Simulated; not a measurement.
B2O3: the change of pressure and energy above lowest point with volume per atom

Results calculated with a development build, not measured. Equation of state of a cubic crystal from periodic Kohn-Sham density functional theory without spin; pressure corrected for the finite basis.

Cell of the first row (space group Pn-3m, No. 224):
```
B2O3
1.0
      4.0746     0.0000     0.0000
      0.0000     4.0746     0.0000
      0.0000     0.0000     4.0746
B O
4 6
Direct
  0.25000 0.25000 0.25000
  0.75000 0.75000 0.25000
  0.75000 0.25000 0.75000
  0.25000 0.75000 0.75000
  0.50000 0.00000 0.00000
  0.00000 0.50000 0.00000
  0.00000 0.00000 0.50000
  0.50000 0.50000 0.00000
  0.50000 0.00000 0.50000
  0.00000 0.50000 0.50000
```

Settings of every row: formula B2O3; structure type cubic X2O3; functional PBE; spin treatment none; k mesh 13x13x13; occupation method fermi-dirac; occupation width 0.061225619 eV; wave cutoff 700 eV; datasets hard PAW; density cutoff ratio 4.

Limits: a cubic model structure, not a phase known at ambient conditions; modest k-mesh, values are not fully converged in k.

| row | volume per atom (Å³) | pressure (GPa) | energy above lowest point (meV/atom) |
| --- | --- | --- | --- |
| 1 | 6.765 | 16.373 | 20.81 |
| 2 | 6.909 | 10.312 | 8.87 |
| 3 | 7.053 | ? | ? |
| 4 | 7.197 | -0.081 | 0 |
| 5 | 7.341 | -4.521 | 2.1 |
| 6 | 7.484 | -8.521 | 7.99 |
| 7 | 7.628 | -12.124 | 17.29 |

Question: what pressure and energy above lowest point should row 3 give?

Worked fit of pressure. Take u = (V_r/V)^(2/3) − 1 with V_r = 7.269 Å³ an atom, which is twice the finite (Eulerian) strain; such expansions in the strain, on which the Birch-Murnaghan equation of state is built, carry the rest volume and the bulk modulus. The shown rows have u = 0.04907, 0.03444, 0.00666, -0.00655, -0.01924, -0.03163. Least squares give pressure = −2.3649 + 337.179 × u + 907.53 × u² GPa; a straight line predicts inner rows, each left out in turn, worse (root mean square 0.57 against 0.014 GPa). The rows lie off it by 0.007, -0.012, -0.002, 0.013, -0.005, -0.002 (root mean square 0.0081 GPa). The pressure vanishes at u = 0.0069, or V = 7.195 Å³ an atom, and there the bulk modulus at fixed shape and fractions is B = −V dP/dV = (2/3)(1 + u) dP/du = 235 GPa. The withheld row has u = 0.02031, so the fit gives −2.3649 + 337.179 × (0.02031) + 907.53 × (0.02031)² = 4.858 GPa.

The calculation gave 4.846 GPa. The fit lies 0.012 GPa (0.042 % of the column's range) above it; its largest miss of a shown row is 0.013 GPa.

Worked fit of energy above lowest point. Take u = (V_r/V)^(2/3) − 1 with V_r = 7.269 Å³ an atom, which is twice the finite (Eulerian) strain; such expansions in the strain, on which the Birch-Murnaghan equation of state is built, carry the rest volume and the bulk modulus. The shown rows have u = 0.04907, 0.03444, 0.00666, -0.00655, -0.01924, -0.03163. Least squares give energy above lowest point = 0.554 − 160.33 × u + 11676.4 × u² meV/atom; a straight line predicts inner rows, each left out in turn, worse (root mean square 7.3 against 0.023 meV/atom). The rows lie off it by 0.01, -0.01, 0.00, -0.01, 0.03, -0.02. Its lowest point lies at u = 0.0069, or V = 7.195 Å³ an atom, and the curvature there gives the bulk modulus at fixed shape and fractions, B = (4/9)(1 + u)² E″(u)/V = 234 GPa. The withheld row has u = 0.02031, so the fit gives 0.554 − 160.33 × (0.02031) + 11676.4 × (0.02031)² = 2.11 meV/atom.

The calculation gave 2.1 meV/atom. The fit lies 0.01 meV/atom (0.048 % of the column's range) above it, one unit of the last digit.
